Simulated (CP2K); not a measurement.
RuN in CP2K: the effect of functional

Crystal: RuN.

```
Ru N
1.0
     3.18882    0.00000    0.00000
     1.59441    2.76160    0.00000
     1.59441    0.92053    2.60366
Ru N
1 1
Direct
  0.50000 0.50000 0.50000
  0.00000 0.00000 0.00000
```

The cell comes from a database or a generator and needn't be the stable form of this composition.

Alike in all runs:

| Item | Value |
| --- | --- |
| Program | CP2K 2026.2 |
| Potentials or basis | POTENTIAL_UZH Ru GTH-PBE-q16, N GTH-PBE-q5; TZVP-MOLOPT-PBE-GTH basis |
| Density cutoff | 9184 eV |
| k mesh | 10 × 10 × 10 |
| Occupations | fermi-dirac, width 0.05 eV |
| Spin | no spin polarisation |

```tsv
functional	pressure (GPa)
PBE	-28.5
LDA	-41.0
PBEsol	-36.9
RPBE	-24.7
vdW-DF-cx	-34.9
HLE16	-67.8
M06-L	?
```

**Question.** What does the run with functional M06-L give?

**Answer.** Pressure -25.6 GPa.

Caveats: the basis of atomic orbitals isn't converged, which shifts pressures, moduli and gaps; the potentials were made for another functional, which shifts forces and pressure (some runs); the pressure on the cell as given is tens of GPa (some runs); the potentials were made for a functional far from this one (some runs); the cell as given lies far from equilibrium (some runs).

Wall time of the runs with 2 atoms in the input: PBE single point, 63 s; LDA band structure, 64 s; RPBE single point, 64 s; PBEsol band structure, 65 s; vdW-DF-cx single point, 65 s; HLE16 single point, 1.8 min; M06-L band structure, 3.3 min. They ran on one thread of Arm Neoverse V2. Each time covers all that its run computed. The hosts were shared, so the times are rough.
